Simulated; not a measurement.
Structure search for InIrC₄N₄

Method: DFT PBE, scalar-relativistic, plane waves, PAW. Settings: cutoff 420 eV, Γ-centred meshes spaced at most about 0.3 Å⁻¹, and about 0.25 Å⁻¹ or finer for metals (2π included), Gaussian smearing. Spin is collinear in cells that carry moments; the others ran without spin or lost their moments.

Formation energies are uncorrected and refer to the elements' standard structures at the same level (N₂ as a molecule).

These are static total energies at zero pressure. Only the structures computed here compete, so a lower one can exist. These runs have no spin–orbit coupling, which can matter for Ir. Kohn–Sham gaps at this level usually fall short of measured ones. The reference form of C is held partly by dispersion forces, which this level lacks. The magnetic state reached may not be the lowest.

Invented guesses were relaxed alike, and ends that match in structure, energy and magnetic state were merged. ΔE counts from the first row. Coordination counts N atoms around C, In and Ir (those within 1.25 times the shortest such distance or 1.15 times the sum of covalent radii, 1.27 where that leaves under three; the shortest distance is added where it exceeds 1.18 times the sum of covalent radii). The ends were matched against large subsets of the Crystallography Open Database and the Materials Project, so a missing match doesn't prove that a structure is unreported.

```
#                                        reached from  type and space group  atoms  Å³/atom                coordination  ΔE (meV/atom)  gap on mesh (eV)           moments  in databases
1  a relaxed cell, shaken at random and relaxed again         Immm (No. 71)     10     16.6  In 6, Ir 4 from 3.1 Å, C 1              0              0.20              none      no match
2               stacked square cyanide-bridged sheets      P4/mmm (No. 123)     10     18.2  In 4, Ir 4 from 3.1 Å, C 1            127              0.00              none      no match
3   two interpenetrating cyanide-bridged diamond nets       P-43m (No. 215)     10     21.8  In 4, Ir 4 from 3.1 Å, C 1            291              0.00  parallel, 0.5 μB      no match
```

The lowest: Space group Immm (No. 71), orthorhombic, a = 3.345 Å, b = 9.334 Å, c = 10.648 Å. In is surrounded by 6 N at 2.17–2.27 Å; Ir is surrounded by 4 C at 1.94–1.99 Å; around C on a site of symmetry m2m lie 1 N at 1.20 Å and 1 Ir at 1.94 Å; C on a site of symmetry mm2 has 1 N at 1.17 Å and 1 Ir at 1.99 Å; N on a site of symmetry m2m is surrounded by 1 C at 1.20 Å and 2 In at 2.27 Å; 1 more site not described. Its energy over the elements is +0.237 eV/atom. The separate elements lie lower, so it is unstable against them. An observed structure of this formula, if there is one, may be missing.

```xyz
10
Lattice="-1.6724 4.6670 5.3239 1.6724 -4.6670 5.3239 1.6724 4.6670 -5.3239" Properties=species:S:1:pos:R:3 pbc="T T T"
In    0.0000    0.0000    5.3239
Ir    0.0000    0.0000    0.0000
C     0.0000    7.3903    0.0000
C     0.0000    1.9437    0.0000
C     0.0000    0.0000    1.9851
C     0.0000    0.0000    8.6627
N     0.0000    6.1951    0.0000
N     0.0000    3.1390    0.0000
N     0.0000    0.0000    3.1558
N     0.0000    0.0000    7.4920
```

The second: Space group P4/mmm (No. 123), tetragonal, a = 7.451 Å, c = 3.285 Å. In is surrounded by 4 N at 2.12 Å; Ir is surrounded by 4 C at 1.97 Å; around C lie 1 N at 1.17 Å and 1 Ir at 1.97 Å; N has 1 C at 1.17 Å and 1 In at 2.12 Å. The shortest distance is 1.17 Å (C–N) in the first and 1.17 Å (C–N) in the second. Shaken at random and relaxed again, row 2 falls into row 1, 127 meV/atom lower, so it is a saddle point or a shallow minimum. Cells without such a test can be saddle points. Some structure types and database cells were kept out of the candidates from the start, so a known form may be missing.
